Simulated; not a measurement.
FeSb: from a trial structure to a relaxed crystal

All numbers below come from DFT PBE, scalar-relativistic, plane waves, PAW. Cutoff 420 eV, Γ-centred k mesh, Gaussian smearing, collinear spin, first started from parallel moments.

The start puts FeSb on the rock salt structure type (Fm-3m, No. 225), with Fe in place of Na, Sb in place of Cl, at a guessed volume.

```
Fe Sb
1.0
     0.00000    2.64327    2.64327
     2.64327    0.00000    2.64327
     2.64327    2.64327    0.00000
Fe Sb
1 1
Direct
  0.00000 0.00000 0.00000
  0.50000 0.50000 0.50000
```

Cell and atoms relax at zero pressure; the relaxation can't lower the symmetry of the start. After a coarse first stage the cell is made exact in the group found at 0.06 Å.

Formation energies are uncorrected and refer to the elements' standard structures at the same level.

Q: What does it relax into?

A: It keeps Fm-3m (No. 225). The result has the rock salt structure. Conventional cell: a = 5.377 Å. Around Fe lie 6 Sb at 2.69 Å; Sb is coordinated by 6 Fe at 2.69 Å.

Space group Fm-3m (No. 225). a = 5.377 Å, b = 5.377 Å, c = 5.377 Å, α = 90.00°, β = 90.00°, γ = 90.00°
```json
{"atom": "Fe", "site": "4a", "symmetry": "m-3m", "x": "0.0000", "y": "0.0000", "z": "0.0000"}
{"atom": "Sb", "site": "4b", "symmetry": "m-3m", "x": "0.5000", "y": "0.0000", "z": "0.0000"}
```

Q: What are its volume, energy, gap and moment?

A: The volume per atom is 19.43 Å³, the density is 7.59 g/cm³ and the energy over the elements is 0.45 eV/atom. The gap on the 18×18×18 mesh is 0 eV (a metal) and the net moment per atom is 1.26 μB. The largest site moment is 2.53 μB.

The final run used a 18×18×18 mesh on its 2-atom cell and 0.10 eV smearing. The k mesh leaves about 4 meV/atom of noise in metals. Spin–orbit coupling is left out. Symmetry constrained the relaxation, so the result can be a saddle point.

Cost: 3 runs of about 1.6 core-minutes in all, on Arm Neoverse V1 (shared hosts).